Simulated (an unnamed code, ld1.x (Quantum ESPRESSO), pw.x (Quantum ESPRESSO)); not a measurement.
# From atom to crystal: TM potential for lead

ld1.x (Quantum ESPRESSO) 7.5 input, shortened:

```
&input
   title='Pb', zed=82., rel=1, dft='PW', iswitch=3,
   config='[Xe] 4f14 5d10 6s2 6p2'
 /
 &inputp
   pseudotype=2, tm=.true., lloc=0,
   nlcc=.true., rcore=1.15
 /
3
6P  2  1   2.00   0.00  2.00  2.00  0.0
5D  3  2  10.00   0.00  1.85  1.85  0.0
6S  1  0   2.00   0.00  1.60  1.60  0.0
 &test
   configts(1)='5d10 6s2 6p2'
 /
```

Atomic tests: cutoffs needed: 55 Ry and 100 Ry (the cutoffs (Ry, on a coarse ladder) from which the occupation-weighted sum of valence levels, in a spherical-Bessel basis at the reference potential, stays within 10 and 1 mRy of its value at 400 Ry); ghost test: no extra level below or beside the all-electron valence levels (p, d, s, f tested) (spherical-Bessel basis up to 400 Ry, 20 bohr box); largest excitation error: -106 meV (all-electron minus pseudo) for 5d9 6s2 6p3, out of 7 test configurations.

Crystal test: bcc Pb in pw.x 7.5, no spin, 12³ k-points, Fermi–Dirac smearing 0.01 Ry, cutoffs 120/480 Ry. The reference is all-electron LAPW (unnamed code) with the same functional, mesh and smearing; V0 and B0 come from Birch–Murnaghan fits to the pressures at five volumes. Errors are pseudo minus all-electron; Δ is the rms difference of the E(V) curves that follow from these fits, minima aligned, over ±6 % about the mean V0. Mesh and smearing are coarse, so the numbers serve the comparison and aren't converged zero-temperature values; the lattice is a test structure that the element need not adopt.

```json
{"V (Å³/atom)": "27.655", "P all-electron (GPa)": "2.69", "P pseudo (GPa)": "3.11"}
{"V (Å³/atom)": "28.383", "P all-electron (GPa)": "1.15", "P pseudo (GPa)": "1.51"}
{"V (Å³/atom)": "29.111", "P all-electron (GPa)": "-0.18", "P pseudo (GPa)": "0.13"}
{"V (Å³/atom)": "29.839", "P all-electron (GPa)": "-1.33", "P pseudo (GPa)": "-1.06"}
{"V (Å³/atom)": "30.567", "P all-electron (GPa)": "-2.32", "P pseudo (GPa)": "-2.10"}
```

All-electron: a0 = 3.871 Å (V0 = 29.01 Å³/atom), B0 = 50.3 GPa.

Pseudopotential: mean pressure error (GPa): +0.31; a0 (Å): 3.879; a0 error (%): +0.20; B0 error (%): +1.0; Δ (meV/atom): 2.0.

The run at the middle volume (72 k-points, 6 iterations) took about 48 s on one core of a shared host (Neoverse-V2, 96 threads, 742 GiB, load 74).
